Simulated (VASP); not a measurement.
# In2GaAs3 (P6_3mc) in VASP: relaxation of cell and atoms with PBE

Aim: the relaxation of cell and atoms of In2GaAs3 with PBE.

Program: VASP 6.6.1. These are calculated values, not measurements. Logs are shortened: lines on timing, memory, paths and dates and some standing lists are left out, and cuts for length are marked.

## Step 1: The structure

It takes space group P6_3mc (No. 186, hexagonal). Conventional cell: a = 4.190 Å, b = 4.190 Å, c = 20.520 Å, α = 90.00°, β = 90.00°, γ = 120.00°. In (site symmetry 3m) has 4 As at 2.57 Å as nearest neighbours. In (site symmetry 3m) is surrounded by 4 As at 2.57 Å. Around Ga (site symmetry 3m) lie 4 As at 2.56 to 2.57 Å. As (site symmetry 3m) has 1 Ga at 2.56 Å and 3 In at 2.57 Å as nearest neighbours. As (site symmetry 3m) has 4 In at 2.57 Å as nearest neighbours. As (site symmetry 3m) has 1 In at 2.57 Å and 3 Ga at 2.57 Å as nearest neighbours.

The cell was built by a generator and needn't be a form met in nature.

## Step 2: Relaxation of cell and atoms, PBE

File INCAR:

```
PREC = Normal
ENCUT = 520
EDIFF = 1E-4
ISMEAR = 0
SIGMA = 0.15
LREAL = Auto
LASPH = True
NELM = 60
ALGO = Fast
ISIF = 3
LWAVE = False
LCHARG = False
GGA = PE
IBRION = 2
NSW = 24
EDIFFG = -0.08
```

File KPOINTS:

```
regular mesh
0
Gamma
  4 4 1
```

File POSCAR:

```
In2GaAs3
1.0
    4.1900000000      0.0000000000      0.0000000000
   -2.0950000000      3.6286464400      0.0000000000
    0.0000000000      0.0000000000     20.5200000000
In Ga As
4 2 6
Direct
    0.6666666700      0.3333333300      0.1667000000
    0.3333333300      0.6666666700      0.3333000000
    0.3333333300      0.6666666700      0.6667000000
    0.6666666700      0.3333333300      0.8333000000
    0.6666666700      0.3333333300      0.5000000000
    0.3333333300      0.6666666700      0.0000000000
    0.6666666700      0.3333333300      0.6250000000
    0.6666666700      0.3333333300      0.2917000000
    0.3333333300      0.6666666700      0.4583000000
    0.3333333300      0.6666666700      0.1250000000
    0.3333333300      0.6666666700      0.7917000000
    0.6666666700      0.3333333300      0.9583000000
```

Potentials or basis: VASP PAW PBE potentials, release 64 (In_d, Ga_d, As).

The run is started by

```console
$ cat potpaw_PBE.64/In_d/POTCAR potpaw_PBE.64/Ga_d/POTCAR potpaw_PBE.64/As/POTCAR > POTCAR
$ mpirun -np 1 vasp_std > vasp.out
```

OUTCAR:

```text
PREC = Normal
   ENCUT = 520
   EDIFF = 1E-4
   ISMEAR = 0
   LREAL = Auto
   LASPH = True
   NELM = 60
   ISIF = 3
   GGA = PE
   IBRION = 2
   NSW = 24
   EDIFFG = -0.08

 ion  position               nearest neighbor table
   1  0.667  0.333  0.167-   8 2.56  10 2.57  10 2.57  10 2.57
   2  0.333  0.667  0.333-   9 2.56   8 2.57   8 2.57   8 2.57
   3  0.333  0.667  0.667-  11 2.56   7 2.57   7 2.57   7 2.57
   4  0.667  0.333  0.833-  12 2.56  11 2.57  11 2.57  11 2.57
   5  0.667  0.333  0.500-   7 2.56   9 2.57   9 2.57   9 2.57
   6  0.333  0.667  0.000-  10 2.56  12 2.57  12 2.57  12 2.57
   7  0.667  0.333  0.625-   5 2.56   3 2.57   3 2.57   3 2.57
   8  0.667  0.333  0.292-   1 2.56   2 2.57   2 2.57   2 2.57
   9  0.333  0.667  0.458-   2 2.56   5 2.57   5 2.57   5 2.57
  10  0.333  0.667  0.125-   6 2.56   1 2.57   1 2.57   1 2.57
  11  0.333  0.667  0.792-   3 2.56   4 2.57   4 2.57   4 2.57
  12  0.667  0.333  0.958-   4 2.56   6 2.57   6 2.57   6 2.57

  LATTYP: Found a hexagonal cell.
 ALAT       =     4.1900000000
 C/A-ratio  =     4.8973747017

  Lattice vectors:

 A1 = (   4.1900000000,   0.0000000000,   0.0000000000)
 A2 = (  -2.0950000000,   3.6286464400,   0.0000000000)
 A3 = (   0.0000000000,   0.0000000000,  20.5200000000)

Analysis of symmetry for initial positions (statically):
=====================================================================
 Subroutine PRICEL returns:
 Original cell was already a primitive cell.

 Routine SETGRP: Setting up the symmetry group for a
 hexagonal supercell.

 Subroutine GETGRP returns: Found 12 space group operations
 (whereof  6 operations were pure point group operations)
 out of a pool of 24 trial point group operations.

The static configuration has the point symmetry C_3v.
 The point group associated with its full space group is C_6v.

Analysis of symmetry for dynamics (positions and initial velocities):
=====================================================================
 Subroutine PRICEL returns:
 Original cell was already a primitive cell.

 Routine SETGRP: Setting up the symmetry group for a
 hexagonal supercell.

 Subroutine GETGRP returns: Found 12 space group operations
 (whereof  6 operations were pure point group operations)
 out of a pool of 24 trial point group operations.

The dynamic configuration has the point symmetry C_3v.
 The point group associated with its full space group is C_6v.

 Subroutine INISYM returns: Found 12 space group operations
 (whereof  6 operations are pure point group operations),
 and found     1 'primitive' translations

----------------------------------------------------------------------------------------

                                     Primitive cell

  volume of cell :     311.9867

[... 97 lines left out ...]
   PSTRESS=    0.0 pullay stress
   NELECT =     108.0000    total number of electrons
   NUPDOWN=      -1.0000    fix difference up-down
   EMIN   =  10.00;   EMAX   =-10.00  energy-range for DOS
   EFERMI =   0.00;   METHOD = LEGACY
   ISMEAR =     0;   SIGMA  =   0.15  broadening in eV -4-tet -1-fermi 0-gaus
   EFERMI_NEDOS =   21; number of points for ismear=-14 and -15
   IALGO  =     68    algorithm
   IMIX   =      4    mixing-type and parameters
     AMIX     =   0.40;   BMIX     =  1.00
     AMIX_MAG =   1.60;   BMIX_MAG =  1.00
  volume/ion in A,a.u.               =      26.00       175.45
  Fermi-wavevector in a.u.,A,eV,Ry     =   1.149487  2.172215 17.977656  1.321320
  Thomas-Fermi vector in A             =   2.286156
   LORBIT       =      0    0 simple, 1 ext, 2 COOP (PROOUT), +10 PAW based schemes
   GGA     = PE    functional components
   LHFCALC =     F    Hartree Fock is set to
   AEXX    =    0.0000 exact exchange contribution
   IVDW    =     0    specifies the selected vdW correction
   LEPSILON=     F    determine dielectric tensor
   LRPA    =     F    only Hartree local field effects (RPA)
 conjugate gradient relaxation of ions
 non-spin polarized calculation
 RMM-DIIS sequential band-by-band and
 Gauss-broadening in eV      SIGMA  =   0.15
  energy-cutoff  :      520.00
  volume of cell :      311.99
 maximum number of plane-waves:      8435
   NGX = 15   NGY = 15   NGZ = 77

--------------------------------------- Ionic step        1  -------------------------------------------

 number of electron     108.0000053 magnetization

 Free energy of the ion-electron system (eV)
  ---------------------------------------------------
  ext. energy  EPLUGINS =         0.00000000
  ---------------------------------------------------
  free energy    TOTEN  =       -46.01638853 eV

  energy without entropy =      -46.00184189  energy(sigma->0) =      -46.00911521

------------------------ aborting loop because EDIFF is reached ----------------------------------------

  FORCE on cell =-STRESS in cart. coord.  units (eV):
  Direction    XX          YY          ZZ          XY          YZ          ZX
  --------------------------------------------------------------------------------------
  -------------------------------------------------------------------------------------
  Total        9.2267608      9.2267608      9.6985634      0.0000000     -0.0000000      0.0000000
  in kB       47.3831371     47.3831370     49.8060336      0.0000000     -0.0000000      0.0000000
  external PRESSURE =      48.1907692 kB  Pullay stress =       0.0000000 kB
[... 119 lines left out ...]
  FREE ENERGIE OF THE ION-ELECTRON SYSTEM (eV)
  ---------------------------------------------------
  free  energy   TOTEN  =       -46.4816888928 eV

  energy  without entropy=      -46.4678310893  energy(sigma->0) =      -46.47475999

[... ionic steps 4 to 13 ...]

--------------------------------------- Ionic step       14  -------------------------------------------

 number of electron     107.9999928 magnetization

------------------------ aborting loop because EDIFF is reached ----------------------------------------
[... 87 lines left out ...]
--------------------------------------- Ionic step       16  -------------------------------------------

 number of electron     107.9999946 magnetization

 Free energy of the ion-electron system (eV)
  ---------------------------------------------------
  ext. energy  EPLUGINS =         0.00000000
  ---------------------------------------------------
  free energy    TOTEN  =       -46.60223534 eV

  energy without entropy =      -46.58919262  energy(sigma->0) =      -46.59571398

 E-fermi :   3.7937     XC(G=0):  -8.9151

 val. band max:        3.7917302618   @ k =   0.0000   0.0000   0.0000
 cond. band min:       3.9916955309   @ k =   0.0000   0.0000   0.0000
 fundamental gap:      0.1999652691
 Fermi energy:         3.7937271682

 k-point     1 :       0.0000    0.0000    0.0000
  band No.  band energies     occupation
      1     -11.0691      2.00000
      2     -11.0690      2.00000
      3     -11.0210      2.00000
      4     -11.0210      2.00000
      5     -11.0210      2.00000
      6     -11.0210      2.00000
[... 296 lines left out ...]
  FREE ENERGIE OF THE ION-ELECTRON SYSTEM (eV)
  ---------------------------------------------------
  free  energy   TOTEN  =       -46.6022353385 eV

  energy  without entropy=      -46.5891926190  energy(sigma->0) =      -46.59571398

 reached required accuracy - stopping structural energy minimisation
```

OSZICAR:

```text
N       E                     dE             d eps       ncg     rms          rms(c)
DAV:   1     0.113399188262E+04    0.11340E+04   -0.47118E+04   544   0.205E+03
DAV:   2     0.159343560641E+03   -0.97465E+03   -0.94465E+03   520   0.597E+02
DAV:   3    -0.326010152620E+02   -0.19194E+03   -0.18577E+03   584   0.232E+02
[... 123 lines left out ...]
DAV:   1    -0.466054466159E+02   -0.43473E-02   -0.55367E-01   808   0.355E+00    0.401E-01
RMM:   2    -0.466026781605E+02    0.27685E-02   -0.12448E-02   608   0.852E-01    0.172E-01
RMM:   3    -0.466021189740E+02    0.55919E-03   -0.39728E-03   616   0.387E-01    0.403E-02
RMM:   4    -0.466022179518E+02   -0.98978E-04   -0.15334E-03   572   0.210E-01    0.560E-02
RMM:   5    -0.466022353385E+02   -0.17387E-04   -0.24084E-04   330   0.109E-01
  16 F= -.46602235E+02 E0= -.46595714E+02  d E =-.117287E-02
```

Run time: 7.5 min. Hardware: 1 thread of Intel Xeon Platinum 8488C (Sapphire Rapids), shared host; peak memory 0.29 GiB.

What came out:

- Free energy: -46.6022 eV
- Relaxed volume: 27.86 Å³/atom
- Relaxed cell: a = 4.282 Å, b = 4.282 Å, c = 21.050 Å, α = 90.00°, β = 90.00°, γ = 120.00°
- Space group after relaxing (to 0.05 Å): P6_3mc (No. 186)
- Energy gained by relaxing: 48.8 meV/atom
- Ionic steps: 16
- Pressure after relaxing: 0.0 GPa
- Largest force after relaxing: 0.037 eV/Å
- Band gap on the k mesh: none (metal or under the smearing width)

Forces on the atoms (eV/Å):
```
In   0.000  0.000 -0.004
In   0.000  0.000 -0.021
In   0.000  0.000 -0.004
In   0.000  0.000 -0.021
Ga   0.000  0.000 -0.004
Ga   0.000  0.000 -0.004
As   0.000  0.000 -0.035
As   0.000  0.000  0.027
As   0.000  0.000  0.037
As   0.000  0.000 -0.035
As   0.000  0.000  0.027
As   0.000  0.000  0.037
```

Step by step:
| step | energy change (eV) | largest force (eV/Å) | pressure (GPa) | volume (Å³) |
| --- | --- | --- | --- | --- |
| 1 | 0.0000 | 1.1489 | 4.82 | 311.99 |
| 2 | -0.4213 | 0.3895 | -1.75 | 348.65 |
| 3 | -0.4653 | 0.5632 | -0.46 | 339.14 |
| 4 | -0.5236 | 0.3504 | -0.10 | 337.25 |
| 5 | -0.5528 | 0.1879 | 0.04 | 335.63 |
| 6 | -0.5501 | 0.3780 | 0.20 | 332.40 |
| 7 | -0.5621 | 0.2272 | -0.05 | 334.15 |
| 8 | -0.5791 | 0.1859 | 0.80 | 332.90 |
| 9 | -0.5786 | 0.2711 | 0.09 | 332.95 |
| 10 | -0.5788 | 0.1851 | 0.21 | 332.92 |
| 11 | -0.5848 | 0.0519 | -0.54 | 335.03 |
| 12 | -0.5844 | 0.1392 | -0.09 | 334.71 |
| 13 | -0.5845 | 0.0951 | -0.14 | 334.83 |
| 14 | -0.5846 | 0.0964 | -0.08 | 334.89 |
| 15 | -0.5847 | 0.0888 | -0.07 | 334.96 |
| 16 | -0.5858 | 0.0375 | 0.04 | 334.32 |

Final structure:
```
In Ga As
1.0
     4.28244    0.00000    0.00000
    -2.14122    3.70871    0.00000
     0.00000    0.00000   21.04995
In Ga As
4 2 6
Cartesian
  2.1412 1.2362 3.4612
  0.0000 2.4725 7.0837
  0.0000 2.4725 13.9862
  2.1412 1.2362 17.6087
  2.1412 1.2362 10.5258
  0.0000 2.4725 0.0009
  2.1412 1.2362 13.0304
  2.1412 1.2362 6.1267
  0.0000 2.4725 9.7659
  0.0000 2.4725 2.5054
  0.0000 2.4725 16.6517
  2.1412 1.2362 20.2908
```

Caveat: the k mesh is coarse (spacing up to 0.43 Å⁻¹), so the values aren't converged; the relaxation stopped at a loose force limit of 0.08 eV/Å, so its end isn't a converged minimum.
